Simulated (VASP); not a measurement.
A run of VASP 6.6.1:

INCAR

```
SYSTEM = CoS
ALGO = Fast
EDIFF = 1E-7
EDIFFG = -0.005
ENCUT = 600
IBRION = 2
ISIF = 3
ISMEAR = -1
ISPIN = 2
LASPH = .TRUE.
LCHARG = .FALSE.
LMAXMIX = 4
LORBIT = 11
LREAL = .FALSE.
LWAVE = .FALSE.
MAGMOM = 2 0
NELM = 120
NSW = 60
PREC = Accurate
PSTRESS = 100
SIGMA = 0.05
```

The input KPOINTS:

```
k-points
0
G
  7 7 6
  0 0 0
```

File POSCAR:

```
CoS
1.0
    3.4555228400      0.0000000000      0.0000000000
   -1.7277614200      2.9925705600      0.0000000000
    0.0000000000      0.0000000000      3.3724190900
Co S
1 1
Direct
    0.0000000000      0.0000000000      0.0000000000
    0.6666666667      0.3333333333      0.5000000000
```

Potentials or basis: VASP PAW LDA potentials, release 64 (Co, S).

The run is started by

```bash
$ cat potpaw_LDA.64/Co/POTCAR potpaw_LDA.64/S/POTCAR > POTCAR
$ mpirun -np 1 vasp_std > vasp.out
```

Hardware: 1 thread of AMD EPYC 9R45 (Zen 5) (shared host).

Question: How long does it take, and how much memory?

Answer: Run time: 5.2 min on 1 thread of AMD EPYC 9R45 (Zen 5), on a shared host, peak memory 0.16 GiB. Counts: scf iterations 255, k points 32, ion steps 17.
